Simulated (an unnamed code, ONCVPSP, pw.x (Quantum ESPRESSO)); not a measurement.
Equation-of-state test of one ONCV potential (hydrogen (H))

```
Element                 : H
Generator               : ONCVPSP 4.0.1.1 (patched build)
Type                    : optimised norm-conserving Vanderbilt (ONCV)
Functional              : PBE
Relativity              : scalar-relativistic
Frozen core             : none
Valence charge          : 1
Reference configuration : 1s1
Partial waves           : 1s: rc 1.20 bohr, ncon 3, nbas 7, qcut 5.6 1/bohr, 1 projector; p scattering state at 0.23 Ha: rc 0.90 bohr, ncon 3, nbas 7, qcut 11.1 1/bohr, 2 projectors, debl 3 Ha
Local potential         : polynomial inside 0.75 bohr (lpopt 5, dvloc0 6 Ha)
Core correction         : none
```

Atomic tests: cutoffs needed: 12 Ha and 23 Ha (the cutoffs (Ha) at which the residual kinetic energy of the hardest occupied pseudo-wave falls to 1 and 0.1 mHa per electron); ghost test: no bound ghost flagged; no localised positive-energy state flagged.

Crystal test: bcc H in pw.x 7.5, no spin, 18³ k-points, Fermi–Dirac smearing 0.01 Ry, cutoffs 55/220 Ry. The reference is all-electron LAPW (unnamed code) with the same functional, mesh and smearing; V0 and B0 come from Birch–Murnaghan fits to the pressures at five volumes. Errors are pseudo minus all-electron; Δ is the rms difference of the E(V) curves that follow from these fits, minima aligned, over ±6 % about the mean V0. Mesh and smearing are coarse, so the numbers serve the comparison and aren't converged zero-temperature values; the lattice is a test structure that the element need not adopt.

All-electron: a0 = 1.811 Å (V0 = 2.97 Å³/atom), B0 = 107.8 GPa.

**Question.** How far does the potential miss the all-electron equation of state?

**Answer.** mean pressure error (GPa): -0.51; a0 (Å): 1.808; a0 error (%): -0.17; B0 error (%): +0.3; Δ (meV/atom): 0.3.

```csv
V (Å³/atom),P all-electron (GPa),P pseudo (GPa)
2.881,3.34,2.76
2.957,0.38,-0.16
3.033,-2.27,-2.77
3.109,-4.64,-5.12
3.185,-6.78,-7.22
```

**Question.** At the middle volume, how do free energy and pressure move when the wave cutoff is lowered (ecutrho kept at four times it)?

**Answer.**

| cutoff (Ry) | shift of F (meV/atom) | shift of P (GPa) |
| --- | --- | --- |
| 25 | +22.3 | -3.97 |
| 33 | +2.1 | -0.40 |
| 44 | +0.7 | +0.13 |

The run at the middle volume (195 k-points, 3 iterations) took about 1.8 s on one core of a shared host (Intel(R) Xeon(R) Platinum 8259CL CPU @ 2.50GHz, 96 threads, 755 GiB, load 26).
